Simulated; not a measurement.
Consider a crystal of SiSnTe₃ in space group P-62m (No. 189), with Si on 1a; Sn on 1b; Te on 3g.

Level of theory: DFT PBE, scalar-relativistic, plane waves, PAW. Cutoff 420 eV, Γ-centred mesh, Gaussian smearing, no spin polarisation.

Energies over the elements count from the elements' standard structures at the same level, with no fitted energy shifts. The references include grey tin.

Question: Which cell and coordinates does it relax to?

Answer:

Space group P-62m (No. 189). a = 6.513 Å, b = 6.513 Å, c = 5.327 Å, α = 90.00°, β = 90.00°, γ = 120.00°
```csv
atom,site,symmetry,x,y,z
Si,1a,-62m,0.0000,0.0000,0.0000
Sn,1b,-62m,0.0000,0.0000,0.5000
Te,3g,m2m,0.4504,0.0000,0.5000
```

Si is surrounded by 2 Sn at 2.66 Å; Sn is surrounded by 2 Si at 2.66 Å, 3 Te at 2.93 Å and 3 Te at 3.58 Å; Te is surrounded by 1 Sn at 2.93 Å and 4 Te at 3.30 Å. Another local minimum with the same sites may exist.

Question: And its energy and gap?

Answer: The formation energy is +0.67 eV/atom and the gap on the 6×6×8 mesh of the 5-atom cell is 0 eV (a metal). It can't be a ground state, since the elements alone are lower.

The last run used Gaussian smearing of 0.10 eV. Spin–orbit coupling, which can matter for Te, is left out. The reference form of Te is held partly by dispersion forces, which this level lacks. Symmetry constrained the relaxation, so the result can be a saddle point. Another cell of SiSnTe3 relaxed alike, in P4mm, lies 0.60 eV/atom lower, so this cell isn't the stable form at this level.

Wall time of the runs with 5 atoms in the input, where recorded: PBE single point, 27 s; PBE cell relaxation (3 runs), 3.4 to 6.2 min each. They ran on one thread of Intel Xeon at 2.5 GHz (Skylake/Cascade Lake). Launch command: `dft run input.yaml --threads 1 --pin off --max-ram 2560MiB --backend cpu --events-out ev --progress --plain --runs-dir out`. The times give a sense of scale, and aren't a controlled comparison. The hosts were shared with other jobs. The program was a development build.
